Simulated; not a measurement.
# CsMgAsH12O10: the cost of one run

Computed with an electronic-structure code (DFT, PBE, plane-wave PAW, default files, scalar-relativistic, as far as a step names no other, unless a step's input says otherwise).

## Step 1: The starting structure

Symmetry: F-43m, No. 216, cubic system. Conventional cell: a = 10.161 Å, b = 10.161 Å, c = 10.161 Å, α = 90.00°, β = 90.00°, γ = 90.00°. Around Cs (site symmetry -43m) lie 12 O at 3.62 Å and 24 H at 3.69 Å. Mg (site symmetry -43m) has 6 O at 2.08 Å as nearest neighbours. Around H (site symmetry m) lie 1 O at 1.00 Å. As (site symmetry -43m) has 4 O at 1.71 Å as nearest neighbours. O (site symmetry 2mm) is surrounded by 2 H at 1.00 Å. O (site symmetry 3m) has 3 H at 1.63 Å and 1 As at 1.71 Å as nearest neighbours.

As a file:

```
CELL_PARAMETERS angstrom
0.00000 5.08045 5.08045
5.08045 0.00000 5.08045
5.08045 5.08045 0.00000
ATOMIC_POSITIONS crystal
Cs 0.75000 0.75000 0.75000
Mg 0.00000 0.00000 0.00000
H 0.85175 0.26206 0.26206
H 0.62414 0.26206 0.85175
H 0.26206 0.85175 0.62414
H 0.26206 0.62414 0.26206
H 0.62414 0.26206 0.26206
H 0.26206 0.85175 0.26206
H 0.26206 0.62414 0.85175
H 0.85175 0.26206 0.62414
H 0.85175 0.62414 0.26206
H 0.26206 0.26206 0.62414
H 0.26206 0.26206 0.85175
H 0.62414 0.85175 0.26206
As 0.25000 0.25000 0.25000
O 0.79495 0.20505 0.20505
O 0.79495 0.20505 0.79495
O 0.20505 0.79495 0.79495
O 0.20505 0.79495 0.20505
O 0.79495 0.79495 0.20505
O 0.20505 0.20505 0.79495
O 0.34728 0.34728 0.34728
O 0.95817 0.34728 0.34728
O 0.34728 0.34728 0.95817
O 0.34728 0.95817 0.34728
```

The earlier run gave: gap on the mesh 4.39 eV, largest force 0.019 eV/Å, pressure 1.8 GPa.

The printed gradients, by site:

| site | atoms | first shell | V_zz (10²¹ V/m²) | η | C_Q (MHz) |
| --- | --- | --- | --- | --- | --- |
| Cs | 1 | 24 O at 3.62–4.32 Å | 0.00 | – | 0 (¹³³Cs) |
| Mg | 2 | 6 O at 2.08 Å | 0.00 | – | 0 (²⁵Mg) |
| H | 3, 4, 5, 6, … | 1 O at 1.00 Å; also 1 O at 1.63 Å | 2.74 | 0.16 | 0.190 (²H) |
| As | 15 | 4 O at 1.71 Å | 0.00 | – | 0 (⁷⁵As) |
| O16 | 16, 17, 18, 19, … | 2 H at 1.00 Å, 1 Mg at 2.08 Å | -12.31 | 0.75 | 7.62 (¹⁷O) |
| O22 | 22, 23, 24, 25 | 1 As at 1.71 Å; also 3 H at 1.63 Å | 12.52 | 0.00 | -7.74 (¹⁷O) |

Conventions: |V_zz| ≥ |V_yy| ≥ |V_xx|, η = (V_xx − V_yy)/V_zz, C_Q = eQV_zz/h. Nuclear quadrupole moments: year-2017 set (Pyykkö).

## Step 2: Trying other settings (scf.n_extra_bands = 32)

The input, input.yaml:

```yaml
crystal:
  lattice:
    - [0.0, 5.08045, 5.08045]
    - [5.08045, 0.0, 5.08045]
    - [5.08045, 5.08045, 0.0]
  atoms:
    - { symbol: Cs, position: [0.75, 0.75, 0.75] }
    - { symbol: Mg, position: [0.0, 0.0, 0.0] }
    - { symbol: H, position: [0.8517503627, 0.262055344, 0.262055344] }
    - { symbol: H, position: [0.6241389493, 0.262055344, 0.8517503627] }
    - { symbol: H, position: [0.262055344, 0.8517503627, 0.6241389493] }
    - { symbol: H, position: [0.262055344, 0.6241389493, 0.262055344] }
    - { symbol: H, position: [0.6241389493, 0.262055344, 0.262055344] }
    - { symbol: H, position: [0.262055344, 0.8517503627, 0.262055344] }
    - { symbol: H, position: [0.262055344, 0.6241389493, 0.8517503627] }
    - { symbol: H, position: [0.8517503627, 0.262055344, 0.6241389493] }
    - { symbol: H, position: [0.8517503627, 0.6241389493, 0.262055344] }
    - { symbol: H, position: [0.262055344, 0.262055344, 0.6241389493] }
    - { symbol: H, position: [0.262055344, 0.262055344, 0.8517503627] }
    - { symbol: H, position: [0.6241389493, 0.8517503627, 0.262055344] }
    - { symbol: As, position: [0.25, 0.25, 0.25] }
    - { symbol: O, position: [0.7949526277, 0.2050473723, 0.2050473723] }
    - { symbol: O, position: [0.7949526277, 0.2050473723, 0.7949526277] }
    - { symbol: O, position: [0.2050473723, 0.7949526277, 0.7949526277] }
    - { symbol: O, position: [0.2050473723, 0.7949526277, 0.2050473723] }
    - { symbol: O, position: [0.7949526277, 0.7949526277, 0.2050473723] }
    - { symbol: O, position: [0.2050473723, 0.2050473723, 0.7949526277] }
    - { symbol: O, position: [0.347275381, 0.347275381, 0.347275381] }
    - { symbol: O, position: [0.9581738569, 0.347275381, 0.347275381] }
    - { symbol: O, position: [0.347275381, 0.347275381, 0.9581738569] }
    - { symbol: O, position: [0.347275381, 0.9581738569, 0.347275381] }
kpoints:
  mp_grid: { grid: [3, 3, 3] }
scf:
  occupations: { method: fermi_dirac, width: 0.02 }
  n_extra_bands: 32
hamiltonian:
  xc: pbe
  pseudopotentials: { kind: paw }
output:
  forces: true
  stress: true
  populations: true
  efg:
    quadrupole_moments_barn: { Cs: -0.00343, Mg: 0.1994, H: 0.00285783, As: 0.311, O: -0.02558 }
    contact_densities: true
```

Run with:

```bash
$ dft run input.yaml --threads 1 --pin off --max-ram 3072MiB --backend cpu --events-out ev --progress --plain --runs-dir out
```

What time and memory should one allow on 1 thread of Arm Neoverse V2, shared host?

About 13 s, with a peak of 0.56 GiB.
